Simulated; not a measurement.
Method: DFT PBE, scalar-relativistic, plane waves, PAW. All cells share a 420 eV cutoff and Γ-centred k meshes spaced about 0.3 Å⁻¹ or finer (0.25 for metals, 2π included). No spin polarisation in the final relaxations.

These are static total energies at zero pressure. All come from trial cells, and lower structures may exist.

**Question.** Order these relaxed structures of Ge3P5 by energy, lowest first, with the energy over the lowest of them.
A.

Space group I4/mmm (No. 139). a = 5.116 Å, b = 5.116 Å, c = 10.283 Å, α = 90.00°, β = 90.00°, γ = 90.00°
```
atom  site  symmetry       x       y       z
  Ge    4d      -4m2  0.0000  0.5000  0.2500
  Ge    2b     4/mmm  0.5000  0.5000  0.0000
   P    4e       4mm  0.0000  0.0000  0.2409
   P    4c      mmm. 0.0000  0.5000  0.0000
   P    2a     4/mmm  0.0000  0.0000  0.0000
```

B.

Space group R3m:H (No. 160). a = 7.215 Å, b = 7.215 Å, c = 9.493 Å, α = 90.00°, β = 90.00°, γ = 120.00°
| atom | site | symmetry | x | y | z |
| --- | --- | --- | --- | --- | --- |
| Ge | 9b | .m | 0.6728 | 0.8364 | 0.0987 |
| P | 9b | .m | 0.5099 | 0.0198 | 0.2291 |
| P | 3a | 3m | 0.3333 | 0.6667 | 0.9038 |
| P | 3a | 3m | 0.3333 | 0.6667 | 0.4462 |

C.

Space group Pm-3m (No. 221). a = 5.122 Å, b = 5.122 Å, c = 5.122 Å, α = 90.00°, β = 90.00°, γ = 90.00°
| atom | site | symmetry | x | y | z |
| --- | --- | --- | --- | --- | --- |
| Ge | 3c | 4/mm.m | 0.0000 | 0.5000 | 0.5000 |
| P | 1b | m-3m | 0.5000 | 0.5000 | 0.5000 |
| P | 3d | 4/mm.m | 0.5000 | 0.0000 | 0.0000 |
| P | 1a | m-3m | 0.0000 | 0.0000 | 0.0000 |

D.

Space group R3m:H (No. 160). a = 7.140 Å, b = 7.140 Å, c = 12.119 Å, α = 90.00°, β = 90.00°, γ = 120.00°
```csv
atom,site,symmetry,x,y,z
Ge,9b,.m,0.6710,0.8355,0.3253
P,3a,3m,0.3333,0.6667,0.6867
P,9b,.m,0.1642,0.8358,0.0988
P,3a,3m,0.3333,0.6667,0.4143
```

**Answer.** B (0 meV/atom), C (54 meV/atom), A (65 meV/atom), D (80 meV/atom). Forms: B R3m; C Pm-3m; A I4/mmm; D R3m. Counting P atoms around Ge (those within 1.25 times the shortest such distance or 1.15 times the sum of covalent radii, 1.27 where that leaves under three; a plus sign parts nearer from farther groups): B has Ge 3+3; C has Ge 6; A has Ge 6; D has Ge 3+1. B holds P–P units of three or more atoms (shortest 2.25 Å); D holds P–P units of three or more atoms (shortest 2.24 Å) (bonds between like non-metal atoms; other contacts aren't counted). Even the lowest lies +0.05 eV/atom against the elements.

The k mesh leaves some 4 meV/atom of noise in the energy of each metallic cell. In R3m at 17.8 Å³/atom, Pm-3m, I4/mmm, R3m at 22.3 Å³/atom an odd number of electrons in the primitive cell allows no gap without spin; a larger cell or a magnetic state could open one. A magnetic state wasn't ruled out in cells without spin, among them R3m at 17.8 Å³/atom, Pm-3m, I4/mmm, R3m at 22.3 Å³/atom. Cells relaxed within their symmetry can be saddle points; a later kick test found a lower structure for Ge3P5 Pm-3m. Some structure types and database cells were kept out of the candidates from the start, so a known form may be missing.

Time and hardware: 8 of the runs behind this (PBE cell relaxation; inputs of 8 atoms) needed 7.4 to 95 s of wall time each (median 40 s), on one thread of Intel Xeon Platinum 8488C (Sapphire Rapids). Launch command: `dft run input.yaml --threads 1 --pin off --max-ram 2560MiB --backend cpu --events-out ev --progress --plain --runs-dir out`. The hosts were shared, and the program was a development build.
